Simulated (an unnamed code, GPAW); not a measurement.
# Photoemission of H-terminated Si(111) with 1 oxygen atom in back bonds of a 2×2 cell, part 3 of 4

What would XPS and angle-resolved spectra of H-terminated Si(111) with 1 oxygen atom in back bonds of a 2×2 cell look like?

The unnamed code and GPAW 26.7.0; DFT, PBE, plane-wave PAW, default files, scalar-relativistic (the session's first sound run).

So far, ionisation potential, lower face (eV): step 2 (relaxation) 4.73.

## Step 3: Bands by layer (continued)

Maxima picked by a test of local sharpness, so broad peaks and shoulders can be missing; peaks within 0.45 eV of a curve's cut are left out. Valence peaks, by row, the first 40 of 52 rows:

```tsv
photon energy (eV)	binding energy (eV)	height (% of the maximum within 13 eV)	main shell	its share (%)
21.2	9.891	26.61	O 2p	55.14
21.2	8.741	23.02	O 2p	37.93
21.2	7.941	25	O 2p	38.68
21.2	7.141	22.28	H 1s	39.03
21.2	6.441	36.44	H 1s	46.25
21.2	5.341	70.19	O 2p	55.51
21.2	4.641	100	O 2p	76.27
21.2	3.741	67.92	H 1s	61.62
21.2	2.691	63.34	H 1s	45.29
21.2	1.741	40.06	Si 3p	39.56
21.2	1.241	38.55	Si 3p	34.23
40.8	20.09	31.33	O 2s	86.17
40.8	9.891	28.53	O 2p	58.83
40.8	8.741	22.83	O 2p	43.75
40.8	7.841	22.64	O 2p	52.29
40.8	7.141	19.07	O 2p	49.41
40.8	6.191	28.23	O 2p	52.79
40.8	5.341	60.29	O 2p	73.93
40.8	4.641	100	O 2p	87.25
40.8	3.741	38.57	O 2p	38.62
40.8	2.691	45.71	O 2p	42.81
40.8	1.791	34.61	Si 3p	47.04
40.8	1.241	31.58	O 2p	44.41
1487	20.09	98.1	O 2s	92.03
1487	11.14	36.77	Si 3s	96.39
1487	10.49	67.28	Si 3s	94.57
1487	9.441	100	Si 3s	93.25
1487	7.191	49.11	Si 3s	87.23
1487	6.441	80.02	Si 3s	82.04
1487	5.491	48.6	Si 3s	72.48
1487	4.591	32.07	Si 3s	52.45
1487	3.591	45.14	Si 3p	55.61
1487	2.641	49.89	Si 3p	71.35
1487	1.741	44.54	Si 3p	76.12
5950	20.09	59.04	O 2s	89.26
5950	11.14	37.48	Si 3s	98.92
5950	10.49	67.31	Si 3s	98.42
5950	9.441	100	Si 3s	98.01
5950	7.191	46.45	Si 3s	95.95
5950	6.491	73.59	Si 3s	94.44
```

From the valence-band maximum. The planar mean, electrostatic potential by z:

```tsv
z (Å)	planar mean, electrostatic potential (eV)
0.0	4.87
0.5	4.81
1.0	4.75
1.5	4.73
2.0	4.73
2.5	4.73
3.0	4.73
3.5	4.73
4.0	4.73
4.5	4.73
5.0	4.72
5.5	4.70
6.0	4.59
6.5	4.07
7.0	2.17
7.5	1.87
8.0	-3.97
8.5	-9.69
9.0	-10.9
9.5	-6.76
10.0	0.0951
10.5	2.06
11.0	-1.89
11.5	-8.43
12.0	-11.1
12.5	-8.41
13.0	-2.01
13.5	2.00
14.0	0.0424
14.5	-6.51
15.0	-10.3
15.5	-9.77
16.0	-5.61
16.5	0.927
17.0	2.34
17.5	4.19
18.0	4.84
18.5	4.98
19.0	5.00
19.5	5.01
20.0	5.01
20.5	5.01
21.0	5.01
21.5	5.01
22.0	5.01
22.5	5.01
23.0	5.01
23.5	4.95
24.0	4.89
```

The intensity has structure finer than the step of the table below, so its rows give means over 1 eV, whole bins alone (the curve runs from -21.9 to 1.38 eV). Peaks (eV: height): O K -4.7: 99.9; O K, E along x -4.6: 163; O K, E along y -9.9: 51.8, -5.3: 67.0; O K, E along z -4.8: 109; Si K-beta -2.2: 100.0.

Shapes are the site's partial DOS without matrix elements, which overweights lines from ligand s bands. The intensity by emission energy less the core level's binding energy, zero at the valence-band maximum; means over each step; 7 of 9 lines; values in % of the unpolarised maximum:

```tsv
emission energy less the core level's binding energy (eV)	O K	O K, E along x	O K, E along y	O K, E along z	Si K-beta	Si K-beta, E along x	Si K-beta, E along y
-21	0.290	0.0291	0.140	0.700	0.535	0.178	1.00
-20	1.33	0.0329	0.552	3.41	1.45	0.293	2.97
-19	0.192	0.0375	0.114	0.423	0.456	0.208	0.780
-18	0.0654	0.0432	0.0746	0.0784	0.251	0.214	0.301
-17	0.0694	0.0503	0.0895	0.0683	0.263	0.251	0.281
-16	0.0827	0.0594	0.115	0.0740	0.307	0.304	0.315
-15	0.105	0.0713	0.155	0.0871	0.379	0.382	0.382
-14	0.141	0.0874	0.227	0.109	0.496	0.507	0.498
-13	0.212	0.110	0.381	0.146	0.724	0.746	0.729
-12	0.544	0.151	1.21	0.270	1.60	1.65	1.64
-11	4.93	0.310	13.1	1.36	5.73	6.11	5.99
-10	16.9	0.707	45.2	4.64	12.5	13.7	13.1
-9	15.6	1.26	39.8	5.72	16.5	18.5	17.8
-8	16.6	2.39	39.2	8.25	15.5	17.2	16.8
-7	15.9	8.37	21.5	17.7	22.8	21.8	20.5
-6	33.7	19.1	35.4	46.6	30.7	28.4	27.2
-5	84.1	101	52.1	99.2	31.5	28.4	28.1
-4	50.3	88.6	12.8	49.4	58.6	54.3	51.6
-3	24.1	27.9	8.78	35.5	87.1	85.5	81.0
-2	23.6	33.1	9.02	28.8	97.1	100	97.5
-1	18.5	36.0	8.82	10.8	64.3	69.2	68.6
0	6.04	15.3	1.40	1.40	20.6	27.2	24.0
```

Sums over each group's atoms; left-over states aren't shared out by site. Site centres, by row:

```tsv
group	element	shell	occupied states	centre of occupied part (eV)	centre up to the window's top (eV)
adsorbate	H	1s	4.171	-4.663	-2.655
adsorbate	O	2s	1.652	-18.47	-16.89
adsorbate	O	2p	5.09	-5.134	-4.744
layer 1	Si	3s	4.503	-8.201	-5.503
layer 1	Si	3p	10.4	-3.992	-1.567
layer 2	Si	3s	4.636	-7.974	-5.14
layer 2	Si	3p	10.9	-3.857	-1.502
layer 3	Si	3s	4.746	-7.795	-4.897
layer 3	Si	3p	11.16	-3.619	-1.255
middle	Si	3s	4.737	-7.814	-4.86
middle	Si	3p	11.11	-3.636	-1.24
other layers	Si	3s	9.305	-7.949	-5.028
other layers	Si	3p	22.05	-3.589	-1.223
other layers	H	1s	4.166	-5.038	-2.934
```

Broadened DOS, unweighted empty DOS against E, zero at the valence-band maximum; read off at these points:

```tsv
E (eV)	broadened DOS, unweighted empty DOS (states/eV/cell)
-0.97	0
-0.87	0
-0.67	0
-0.57	0
-0.37	0
-0.27	0
-0.17	0
0.03	0
0.13	5.5e-5
0.23	3.4e-4
0.43	0.00756
0.53	0.0278
0.73	0.234
0.83	0.537
0.93	1.06
1.13	2.69
1.23	3.51
1.33	4.12
1.53	5.01
1.63	5.83
1.83	9.14
1.93	11.1
2.03	12.7
2.23	13.5
2.33	13.5
2.43	13.9
2.63	15.8
2.73	16.8
2.93	17.6
3.03	17.8
3.13	18.2
3.33	19.6
3.43	20.2
3.53	20.6
3.73	20.5
3.83	20.7
4.03	23.2
4.13	25.2
```

Recipe: projected DOS times atomic cross section and asymmetry factor (unpolarised light, 60° from the beam), occupied states only, Fermi edge at 300 K, a Lorentzian width of 0.1 eV growing by 0 eV per eV of binding energy, and a resolution of 0.35 eV. Each atom is damped by exp[−depth/(λ cos θ)], θ = 30° from the normal, λ from the universal curve. Curves are cut 10 eV under the photon energy, above any shell that the free atom's threshold puts out of reach, or at the lower edge of the window: 11.2 eV at 21.2 eV, 21.9 eV at 40.8 eV, 21.9 eV at 1486.7 eV, 21.9 eV at 5950 eV and 21.9 eV at 8047.8 eV. Matrix elements of the solid and inelastic losses aren't modelled, nor non-dipole terms, which matter above 3 keV.

Share of each shell in the spectrum's area (%), by photon energy:

```tsv
shell	21.2 eV	40.8 eV	1486.7 eV	5950 eV	8047.8 eV
H 1s	34.8	9.1	0.1	0.0	0.0
O 2s	0.0	4.6	8.9	6.5	6.0
O 2p	41.5	53.4	1.7	0.3	0.2
Si 3s	6.7	12.7	65.4	84.9	87.3
Si 3p	17.0	20.2	23.9	8.3	6.4
```

Cross sections used, in Mb an electron:

```tsv
shell	21.2 eV	40.8 eV	1486.7 eV	5950 eV	8047.8 eV
H 1s	1.9	0.29	3.0e-6	2.7e-8	9.6e-9
O 2s	-	0.40	9.4e-4	1.8e-5	7.3e-6
O 2p	2.7	1.6	6.3e-5	3.1e-7	9.4e-8
Si 3s	0.13	0.19	5.3e-4	1.6e-5	7.1e-6
Si 3p	0.15	0.14	8.8e-5	7.5e-7	2.4e-7
```

Regions along c: top from 13.9 to 21.1 Å, middle from 10.3 to 13.9 Å, bottom from 3.0 to 10.3 Å.

The largest force component on a free atom is 0.006 eV/Å, so the atoms are at rest for these settings too.

## Step 4: GPAW: core holes

This step: DFT, PBE, PAW datasets of GPAW, plane waves, scalar-relativistic (GPAW 26.7.0).

Core holes in GPAW use datasets generated with one core electron removed, a separate route to the same levels.

Input file run.py:

```python
import json
import numpy as np
from ase import Atoms
from ase.parallel import paropen
from gpaw import GPAW, PW, FermiDirac, Mixer, MixerDif, setup_paths

setup_paths.insert(0, '.')
atoms = Atoms(['H', 'H', 'H', 'H', 'O', 'Si', 'Si', 'Si', 'Si', 'Si', 'Si', 'Si', 'Si', 'Si', 'Si', 'Si', 'Si', 'Si', 'Si', 'Si', 'Si', 'Si', 'Si', 'Si', 'Si', 'Si', 'Si', 'Si', 'Si', 'H', 'H', 'H', 'H'],
              cell=[[7.67918, 0.0, 0.0], [3.83959, 6.650365, 0.0], [0.0, 0.0, 24.183777]],
              scaled_positions=[[0.080205, -0.16041, 0.709031], [0.498917, 0.002166, 0.704346], [-0.003922, 0.524466, 0.70389], [0.479456, 0.524466, 0.70389], [0.908167, 0.183666, 0.664604], [0.030122, -0.060243, 0.653478], [0.495799, 0.008402, 0.642243], [-0.003777, 0.518467, 0.641792], [0.48531, 0.518467, 0.641792], [0.818078, 0.363844, 0.616214], [0.329087, 0.341827, 0.610145], [0.826212, 0.843459, 0.607775], [0.330329, 0.843459, 0.607775], [0.837346, 0.325308, 0.516814], [0.332686, 0.334629, 0.512682], [0.832, 0.834006, 0.511169], [0.333994, 0.834006, 0.511169], [0.166057, 0.167807, 0.479755], [0.666136, 0.167807, 0.479755], [0.166417, 0.667167, 0.479495], [0.670073, 0.659854, 0.480521], [0.166667, 0.166667, 0.38223], [0.666667, 0.166667, 0.38223], [0.166667, 0.666667, 0.38223], [0.666667, 0.666667, 0.38223], [0.0, 0.0, 0.349821], [0.5, 0.0, 0.349821], [-0.0, 0.5, 0.349821], [0.5, 0.5, 0.349821], [0.0, 0.0, 0.28945], [0.5, 0.0, 0.28945], [-0.0, 0.5, 0.28945], [0.5, 0.5, 0.28945]],
              pbc=(True, True, False))
params = dict(mode=PW(500),
              xc='PBE',
              kpts={'size': (3, 3, 1), 'gamma': True},
              occupations=FermiDirac(0.02),
              nbands=-23,
              maxiter=200,
              txt='gs.txt',
              mixer=Mixer(0.05, 8, 80),
              poissonsolver={'dipolelayer': 'xy'})
atoms.calc = calc = GPAW(**params)
atoms.get_potential_energy()
ef = calc.get_fermi_level()
nk, ns = len(calc.get_ibz_k_points()), calc.get_number_of_spins()
out = dict(free=atoms.get_potential_energy(force_consistent=True), ef=ef, nel=calc.get_number_of_electrons(), cell=atoms.cell[:], frac=atoms.get_scaled_positions(wrap=False),
           eig=[[calc.get_eigenvalues(k, s) for k in range(nk)] for s in range(ns)], forces=atoms.get_forces(apply_constraint=False))
out['v'] = calc.get_electrostatic_potential().mean(axis=(0, 1))
out['site_potential'] = calc.get_atomic_electrostatic_potentials()
e0 = out['free'] + calc.get_reference_energy()
out['levels'] = {}
for i in [4, 5, 8, 9]:
    hole = atoms.copy()
    hole.calc = GPAW(**{**params, 'charge': -1, 'txt': f'hole{i}.txt', 'setups': {**params.get('setups', {}), i: 'hole' + params.get('setups', {}).get(atoms[i].symbol, '')}})
    out['levels'][i] = hole.get_potential_energy(force_consistent=True) + hole.calc.get_reference_energy() - e0
    with paropen('out.json', 'w') as f:
        json.dump(out, f, default=lambda a: a.tolist())
```

The run is started by

```
$ gpaw-setup -f PBE H > setup.log
$ gpaw-setup -f PBE O > setup.log
$ gpaw-setup -f PBE Si > setup.log
$ gpaw-setup -f PBE --core-hole=2p,1.0 --name=hole Si > setup.log
$ gpaw-setup -f PBE --core-hole=1s,1.0 --name=hole O > setup.log
$ OMP_NUM_THREADS=1 mpirun -n 8 gpaw python run.py > run.log
```

Numbers of over 12 decimals in the logs are rounded to 6 here.

The log of the run:

```text
__  _  _
 | _ |_)|_||  |
 |__||  | ||/\| - 26.7.0

units:  Angstrom and eV
cores:  8
OpenMP: True

Versions:

Paths:

Git-hashes:

OMP_NUM_THREADS: 1

Environment variables:
  GPAW_CPUPY:          False
  GPAW_DEBUG:          False
  GPAW_MPI_BACKEND:    cgpaw
  GPAW_MPI_OPTIONS:    None
  GPAW_NO_C_EXTENSION: False
  GPAW_NO_GPU_MPI:     False
  GPAW_TRACE:          False
  GPAW_USE_GPUS:       False

Input parameters:
  mode=PW(ecut=500.0),
  kpts=MonkhorstPack(size=(3, 3, 1), gamma=True),
  maxiter=200,
  mixer=Pulay(name='pulay', nmaxold=8, beta=0.05, weight=80, sigma=0.015, g_ss=None),
  nbands=-23,
  occupations=Occupations(name='fermi-dirac', width=0.02, fixmagmom=False),
  poissonsolver=PoissonSolver(dipolelayer='xy'),
  xc=XC(name='PBE')

Diagonalizing LCAO Hamiltonian
Converting LCAO to pw mode

               H        H

               Si       SiSi       Si
       H         H         O
        Si       SiSi       Si
                          Si       Si
                    Si       Si
                   Si       Si
             Si        Si
                    Si       Si

             SiSi      Sii
               H        H
        Si       Si

        H        H

Atoms  # Å, Bohr magnetons
|    | symbol |        x |         y |         z |    initial magnetic moments |
|----|--------|----------|-----------|-----------|-----------------------------|
|  0 |      H | 0.000000 | -1.066785 | 17.147048 | ( 0.0000,  0.0000,  0.0000) |
|  1 |      H | 3.839590 |  0.014405 | 17.033747 | ( 0.0000,  0.0000,  0.0000) |
|  2 |      H | 1.983617 |  3.487890 | 17.022719 | ( 0.0000,  0.0000,  0.0000) |
|  3 |      H | 5.695563 |  3.487890 | 17.022719 | ( 0.0000,  0.0000,  0.0000) |
|  4 |      O | 7.679180 |  1.221446 | 16.072635 | ( 0.0000,  0.0000,  0.0000) |
|  5 |     Si | 0.000004 | -0.400638 | 15.803566 | ( 0.0000,  0.0000,  0.0000) |
|  6 |     Si | 3.839590 |  0.055876 | 15.531861 | ( 0.0000,  0.0000,  0.0000) |
|  7 |     Si | 1.961696 |  3.447995 | 15.520955 | ( 0.0000,  0.0000,  0.0000) |
|  8 |     Si | 5.717484 |  3.447995 | 15.520955 | ( 0.0000,  0.0000,  0.0000) |
|  9 |     Si | 7.679180 |  2.419695 | 14.902382 | ( 0.0000,  0.0000,  0.0000) |
| 10 |     Si | 3.839594 |  2.273274 | 14.755611 | ( 0.0000,  0.0000,  0.0000) |
[...]
| 26 |     Si | 3.839590 |  0.000000 |  8.459993 | ( 0.0000,  0.0000,  0.0000) |
| 27 |     Si | 1.919795 |  3.325182 |  8.459993 | ( 0.0000,  0.0000,  0.0000) |
| 28 |     Si | 5.759385 |  3.325182 |  8.459993 | ( 0.0000,  0.0000,  0.0000) |
| 29 |      H | 0.000000 |  0.000000 |  6.999994 | ( 0.0000,  0.0000,  0.0000) |
| 30 |      H | 3.839590 |  0.000000 |  6.999994 | ( 0.0000,  0.0000,  0.0000) |
| 31 |      H | 1.919795 |  3.325182 |  6.999994 | ( 0.0000,  0.0000,  0.0000) |
| 32 |      H | 5.759385 |  3.325182 |  6.999994 | ( 0.0000,  0.0000,  0.0000) |

Unit cell  # Å
| periodic |        x |        y |         z |   lengths |    angles |
|----------|----------|----------|-----------|-----------|-----------|
|      yes | 7.679180 | 0.000000 |  0.000000 |  7.679180 | 90.000000 |
|      yes | 3.839590 | 6.650365 |  0.000000 |  7.679180 | 90.000000 |
|       no | 0.000000 | 0.000000 | 24.183777 | 24.183777 | 60.000000 |

Number of symmetries: 1
Symmetry operations  # r_c * U_cc + t_c -> r_c
|   | kind |            matrix            |
|---|------|------------------------------|
| 0 |  E   |  1, 0, 0,  0, 1, 0,  0, 0, 1 |

BZ-sampling:
  Number of BZ points: 9
  Number of IBZ points: 5

  Monkhorst-Pack size: [3, 3, 1]
  Monkhorst-Pack shift: [0, 0, 0]

K-points  # in reciprocal-cell coordinates
|   |                                coordinates |     weight |
|---|--------------------------------------------|------------|
| 0 | (  0.00000000,   0.00000000,   0.00000000) | 0.11111111 |
| 1 | (  0.00000000,   0.33333333,   0.00000000) | 0.22222222 |
[...]
|    d |        |       0.000 |    0.619 |

    Using partial waves for O as LCAO basis

  Si:
    name:    Silicon
    Z:       14.0
    valence: 4
    core:    10
    charge:  0.0  # [|e|]
    compensation charges:
      type: gauss
      rc: 0.33  # [Å]
      lmax: 2
    cutoffs:
      filter: 1.86  # [Å]
      core: 2.06  # [Å]
    projectors
    | kind |    occ | energy [eV] | rcut [Å] |
    |------|--------|-------------|----------|
    |   3s |  2.000 |     -10.812 |    1.058 |
    |   3p |  2.000 |      -4.081 |    1.058 |
    |    s |        |      16.399 |    1.058 |
    |    p |        |      23.131 |    1.058 |
    |    d |        |       0.000 |    1.058 |

    Using partial waves for Si as LCAO basis

Reference energy: -191413.041556  # eV

eigensolver:
  PPCG
  Converge bands: occupied
  niter=2

density mixing:
  Pulay-Mixer
  Linear mixing parameters: 0.05
  Old densities: 8
  Fourier metric: weight=80, sigma=0.015

occupation numbers:
  Fermi-Dirac:
    width: 0.0200  # eV

<gpaw.new.pw.poisson.DipoleLayerPWPoissonSolver object at 0x535206eedca0>
xc functional:
  name: PBE with 2 nearest neighbor stencil

convergence criteria:
- Maximum [total energy] change in last 3 cyles: 0.0005 eV / valence electron
- Maximum integral of absolute [dens]ity change: 0.0001 electrons / valence electron
- Maximum integral of absolute [eigenst]ate change: 4e-08 eV^2 / valence electron
maximum number of iterations: 200

SCF iterations
|iter     |      energy | eigst |  dens |
|---------|-------------|-------|-------|
|iter:   1| -167.218959 | +0.13 |       |
|iter:   2| -166.853666 | -1.47 | -0.74 |
|iter:   3| -163.858351 | -1.52 | -0.77 |
|iter:   4| -163.480297 | -2.71 | -1.01 |
|iter:   5| -163.087671 | -2.20 | -1.11 |
|iter:   6| -163.032781 | -2.97 | -1.59 |
|iter:   7| -163.041252c| -3.70 | -1.78 |
|iter:   8| -163.027446c| -3.42 | -1.90 |
|iter:   9| -163.031093c| -3.81 | -2.03 |
|iter:  10| -163.030381c| -4.11 | -2.35 |
|iter:  11| -163.030113c| -4.78 | -2.65 |
|iter:  12| -163.029385c| -4.95 | -2.97 |
|iter:  13| -163.029382c| -5.86 | -3.20 |
|iter:  14| -163.029374c| -6.50 | -3.47 |
|iter:  15| -163.029376c| -7.32 | -3.58 |
|iter:  16| -163.029382c| -7.24 | -3.66 |
|iter:  17| -163.029384c| -7.71c| -3.88 |
|iter:  18| -163.029384c| -7.70c| -4.04c|

Converged in 18 steps
Energy contributions relative to reference atoms: (reference = -191413.041556)

Energy contributions:
  Kinetic:         229.346512
  Coulomb:        -210.280695
  Zero:             -0.286655
  External:          0.000000
  Xc:             -181.808546
  Entropy:          -0.000000
  Spinorbit:         0.000000
  ----------------------------
  Free energy:    -163.029384
  Extrapolated:   -163.029384

dipole moment: (-57.597357, -42.650487, -0.080050)  # |e|*Ang

Fermi level: -0.174
Eigenvalues  # (at kpt = [0.000, 0.000, 0.000])
| band index |      eig [eV] | occ [0-2] |
|------------|---------------|-----------|
|          0 |       -20.946 |     2.000 |
|        ... |               |           |
|         47 |        -2.029 |     2.000 |
|         48 |        -1.924 |     2.000 |
|         49 |        -1.746 |     2.000 |
|         50 |        -1.624 |     2.000 |
|         51 |        -1.439 |     2.000 |
[...]
|         61 |         0.988 |     0.000 |
|         62 |         1.094 |     0.000 |
|        ... |               |           |
|         77 |         2.854 |     0.000 |

Gap: 1.115 eV
Transition (v -> c):
  (s=0, k=0, n=54, [0.00, 0.00, 0.00]) -> (s=0, k=0, n=55, [0.00, 0.00, 0.00])
No difference between direct/indirect transitions
vacuum-level: 4.050  # V
Workfunctions: 4.366, 4.081 eV (top, bottom)

Forces  # eV/Ang
|        x |        y |        z |
|----------|----------|----------|
| -0.00000 | -0.01455 |  0.03910 |  # H    0
| -0.00001 | -0.00028 |  0.04332 |  # H    1
| -0.00006 |  0.00202 |  0.04440 |  # H    2
|  0.00007 |  0.00202 |  0.04440 |  # H    3
| -0.00172 |  0.14429 |  0.25454 |  # O    4
|  0.00020 | -0.35282 | -0.08157 |  # Si   5
[...]
| -0.00000 | -0.02173 | -0.81982 |  # H   30
|  0.00628 |  0.00685 | -0.83418 |  # H   31
| -0.00628 |  0.00684 | -0.83418 |  # H   32

  Init:     2.667  # ╸
  Forces:   0.878  #

Max RSS: 544.867  # MiB
```

This step gave:

- free energy: -163.0294 eV
- Fermi energy: -0.1735 eV
- ionisation potential, upper face: 5.006 eV
- upper vacuum level less the lowest empty level (Kohn–Sham affinity): 3.892 eV
- ionisation potential, lower face: 4.722 eV

(Continued in part 4 of 4.)

[Logs are printed without paths, hosts, clocks, repeated set-up lines and the standing remarks that a program may print on its own settings, such as how far it seeks lower states.]

[Hosts, paths, dates, database ids (printed as entryN), source tags and the programs' standing remarks are cut or masked in the printed files.]

[Maps of the electrostatic potential energy from the unnamed code leave out the sawtooth potential of an applied field or a dipole correction, so their vacuum need not be flat; work functions include it.]
